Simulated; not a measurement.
Input

```yaml
crystal:
  lattice:
    - [4.1341969353, 0.0, 0.0]
    - [-2.0670984677, 3.5803195702, 0.0]
    - [0.0, 0.0, 2.5067068106]
  atoms:
    - { symbol: Ni, position: [0.0, 0.0, 0.0], spin: 0.675 }
    - { symbol: Ni, position: [0.3333333333, 0.6666666667, 0.5], spin: 0.715 }
    - { symbol: Ni, position: [0.6666666667, 0.3333333333, 0.5], spin: 0.715 }
hamiltonian:
  xc: rpbe
  pseudopotentials:
    kind: paw
    paw:
      Ni: "pseudopotentials/Ni.paw"
basis:
  ecutwfc: 420
  fft_grid_basis: typed
kpoints:
  mp_grid: { grid: [10, 10, 14], shift: [0, 0, 0] }
magnetization:
  spin_polarized: true
scf:
  occupations: { method: fermi_dirac, width: 0.05 }
  lower_state_search: "off"
output:
  stress: true
  write_density: true
  write_potential: true
  elf: true
  volumetric_format: npy
```

Terminal output

```
Engine: dft, x86_64-unknown-linux-gnu
Pseudopotentials: kind: paw
Pseudopotential: Ni, paw, valence charge 18, recommended cutoff 420 eV (normal) 
Functional definition: RPBE
  parameter kappa = 0.804
  parameter beta = 0.06672455060314922
  exchange = rpbe_x(kappa = kappa, mu = beta*pi^2/3)
  correlation = pbe_c(beta = beta)
Crystal: 3 atoms, lattice volume = 37.104 Å³
Basis set: ecut = 420 eV, 705 PW (Γ)
Bands: 34, of which v1, the nominal top of the filled ones, is band 27 counted from 1 (26 counted from 0)
Symmetry: 24 space group operations
Space group: P6/mmm (ITA 191), of the structure as read, at distance tolerance 3.3e-5 Å
Magnetic group: BNS 191.233 (UNI 1463), of the structure as read, at distance tolerance 3.3e-5 Å
k-points: 112 of 1400
Non-local potential: Ni, projectors of the file, l = 0: 3, l = 1: 2, l = 2: 3, l = 3: 1
PAW form: soft (Blöchl's): semilocal exchange-correlation on the pseudo side does not see the compensation charge
PAW frozen core: Ni, regenerated for the run's functional, and the local potential with it (the file was generated under x = pbe(κ = 0.804, μ = 0.2195149727645171), c = pbe(β = 0.06672455060314922))
PAW one-centre angular grid: Ni, 590 points (default); XC on 64 Gauss nodes
Initial density: superposition of atomic densities (chi_scale 0.1, normalization cell)
Starting moments: Σ|m| = 2.105 μB on 3 of 3 sites
Initial wavefunctions: pseudopotential atomic-orbital guess
Functional: x = rpbe, c = pbe(β = 0.06672455060314922)
iter 1 solved again at ethr=2.43e-3 eV; its pass at ethr=3.10e-3 eV (dr2=1.31e0 eV) is discarded
SCF iter   1: F=—  HF=-17533.865910 eV  |F-HF|=—  |Δ(HF+E_count)|=         —  Δρ=4.43e-2 (↑4.43e-2 ↓3.85e-2)  dr2=1.31e0  dr2_m=2.98e-2  M=1.819 μB ∫|m|=1.910 μB  β_m=0.30  ethr=2.43e-3  ⟨swp⟩=1.0  Hψ=34444  notcnv=0
SCF iter   2: F=—  HF=-17533.778407 eV  |F-HF|=—  |Δ(HF+E_count)|=   8.75e-2  Δρ=3.29e-2 (↑1.85e-2 ↓3.29e-2)  dr2=5.09e-1  dr2_m=7.94e-2  M=1.892 μB ∫|m|=2.017 μB  β_m=0.30  ethr=2.43e-3  ⟨swp⟩=2.6  Hψ=12089  notcnv=0
SCF iter   3: F=—  HF=-17534.630255 eV  |F-HF|=—  |Δ(HF+E_count)|=   8.52e-1  Δρ=2.24e-1 (↑5.58e-2 ↓2.24e-1)  dr2=2.66e1  dr2_m=2.45e0  M=1.984 μB ∫|m|=2.153 μB  β_m=0.30  ethr=9.43e-4  ⟨swp⟩=3.0  Hψ=12795  notcnv=0  defer=241
SCF iter   4: F=—  HF=-17533.763455 eV  |F-HF|=—  |Δ(HF+E_count)|=   8.67e-1  Δρ=2.13e-2 (↑2.13e-2 ↓1.39e-2)  dr2=3.56e-1  dr2_m=2.44e-2  M=1.927 μB ∫|m|=2.115 μB  β_m=0.30  ethr=9.43e-4  ⟨swp⟩=2.9  Hψ=12338  notcnv=0  defer=229
SCF iter   5: F=—  HF=-17533.782367 eV  |F-HF|=—  |Δ(HF+E_count)|=   1.89e-2  Δρ=6.48e-2 (↑5.51e-3 ↓6.48e-2)  dr2=1.38e0  dr2_m=3.72e-1  M=1.911 μB ∫|m|=2.113 μB  β_m=0.30  ethr=6.60e-4  ⟨swp⟩=2.0  Hψ=10287  notcnv=0  defer=249
...
SCF iter  21: F=-17533.767746 eV  HF=-17533.767746 eV  |F-HF|=5.97e-8  |Δ(HF+E_count)|=   1.49e-6  Δρ=1.17e-5 (↑8.38e-6 ↓1.17e-5)  dr2=6.33e-8  dr2_m=7.83e-9  M=2.027 μB ∫|m|=2.354 μB  β_m=0.88  ethr=1.85e-10  ⟨swp⟩=10.4  Hψ=54145  notcnv=0
SCF iter  22: F=-17533.767746 eV  HF=-17533.767746 eV  |F-HF|=2.41e-7  |Δ(HF+E_count)|=   1.72e-8  Δρ=2.30e-5 (↑7.10e-6 ↓2.30e-5)  dr2=2.48e-7  dr2_m=2.41e-8  M=2.027 μB ∫|m|=2.354 μB  β_m=0.81  ethr=1.17e-10  ⟨swp⟩=2.0  Hψ=10798  notcnv=0  recentre
SCF iter  23: F=-17533.767746 eV  HF=-17533.767746 eV  |F-HF|=1.12e-7  |Δ(HF+E_count)|=   6.79e-9  Δρ=1.54e-5 (↑4.79e-6 ↓1.54e-5)  dr2=1.15e-7  dr2_m=1.06e-8  M=2.027 μB ∫|m|=2.354 μB  β_m=0.72  ethr=1.17e-10  ⟨swp⟩=2.0  Hψ=10277  notcnv=0
SCF iter  24: F=-17533.767746 eV  HF=-17533.767746 eV  |F-HF|=3.82e-9  |Δ(HF+E_count)|=   1.75e-9  Δρ=3.11e-6 (↑5.66e-7 ↓3.11e-6)  dr2=4.09e-9  dr2_m=5.77e-10  M=2.027 μB ∫|m|=2.355 μB  ethr=1.17e-10  ⟨swp⟩=6.4  Hψ=39983  notcnv=0
SCF 1 converged in 24 iterations: F = -17533.767746 eV  dr2 = 4.09e-9
SCF converged after 24 iterations
an eigenvalue changed by more than its tolerance at an iteration that met the thresholds in force, so the SCF went on 1 time: the last check found none over its tolerance
Magnetization: 2.0269 μB (28.0135 up, 25.9865 down)
Absolute magnetization: 2.3567 μB (∫|ρ↑−ρ↓|, with the PAW one-centre terms)
Spin contamination: 0.0317 ħ² per cell (⟨S²⟩ above its minimum at these occupations)
Per-site moments (μB) at R_I (Å): [(0.7014810253446163, 1.0340165593725001), (0.7390580892617913, 0.9845878818074161), (0.7390580892617915, 0.9845878818074161)]
Free energy (F): -17533.767746 eV
Harris-Foulkes:  -17533.767746 eV  (|F-HF|=3.82e-9)
Internal energy: -17533.708214 eV  (E = F + TS)
E sigma→0 (E₀):  -17533.737980 eV
Entropy (-TS):   -0.059532 eV (-19.844 meV/atom)
Fermi energy:    15.592499 eV
--- Per-component energies (eV) ---
  E_band       = -980.559256
  E_kinetic    = 839.870757
  E_local      = -10971.479760  (includes V_loc(G=0)·N_el)
  E_nonlocal   = 1912.623674
  E_hartree    = 4572.720565
  E_xc         = -250.748068
  E_vxc        = -322.618748  (∫ρ·V_xc dr)
  E_paw        = -4910.187591  (= ΣΔE_a)
  E_vpaw       = -1584.399278  (= ΣTr[D̂ρ^β])
  E_aug_tail   = 0.001673  (compensation charges beyond the density's cutoff)
  E_ewald      = -8726.376427
  E_core_change = -0.133036  (= ΣΔE_core)
  E_smearing   = -0.059532  (= −TS)
  E_closure    = 0.000000  (closes the sum)
  Σ components = -17533.767746   (vs F -17533.767746, Δ=0.00e0)
--- Stress (GPa, compression-positive) ---
      -11.097364       0.000000      -0.000000
        0.000000     -11.097364      -0.000000
       -0.000000      -0.000000     -10.315274
  P = ⅓ Tr σ = -10.8367 GPa (-108.367 kbar)
--- Band table (eV; the first three rows and the last of 224) ---
  k-point 0 ↑: bands = ["-88.0706", "-88.0415", "-87.9607", "-48.4982", "-48.4982", "-48.3854", "-48.3854", "-48.3184", "-48.2076", "-48.2076", "-48.1692", "-48.1479", "7.3490", "11.8666", "12.7930", "12.7930", "12.7942", "12.7942", "12.9301", "13.2672", "13.6905", "13.6905", "14.1464", "14.1464", "14.1645", "14.1645", "15.0470", "15.0470", "21.0630", "21.0630", "21.0872", "21.0872", "22.8404", "22.9934"]
  k-point 1 ↑: bands = ["-88.0701", "-88.0410", "-87.9603", "-48.4977", "-48.4977", "-48.3847", "-48.3847", "-48.3235", "-48.2074", "-48.2074", "-48.1745", "-48.1529", "7.4784", "11.9329", "12.7561", "12.7561", "12.7615", "12.7615", "13.0335", "13.3339", "13.6334", "13.6334", "14.1412", "14.1412", "14.2297", "14.2297", "15.0153", "15.0153", "21.2102", "21.2102", "21.2120", "21.2120", "22.8944", "23.0354"]
  k-point 2 ↑: bands = ["-88.0687", "-88.0397", "-87.9590", "-48.4963", "-48.4963", "-48.3827", "-48.3827", "-48.3376", "-48.2069", "-48.2069", "-48.1894", "-48.1669", "7.8608", "12.1145", "12.6556", "12.6556", "12.6595", "12.6595", "13.3299", "13.5313", "13.5413", "13.5413", "14.1192", "14.1192", "14.3584", "14.3584", "14.9383", "14.9383", "21.5767", "21.5767", "21.6391", "21.6391", "23.0570", "23.1642"]
  k-point 111 ↓: bands = ["-87.1303", "-87.1266", "-87.0836", "-47.5859", "-47.5118", "-47.5058", "-47.4863", "-47.4454", "-47.4390", "-47.4232", "-47.3708", "-47.3682", "11.9956", "12.5815", "12.9616", "13.0566", "13.1136", "13.2052", "13.9305", "14.2743", "14.4311", "14.5249", "14.9396", "15.7067", "15.7964", "15.8901", "16.1021", "17.0858", "18.5098", "19.5946", "20.9359", "21.1943", "22.1364", "29.2746"]
```

The RPBE equation of state behind this (3 atoms in its input) took 13 s of wall time on 2 threads of Intel Xeon 6975P-C (Granite Rapids). The host was shared, so the time is rough. The program was a development build.
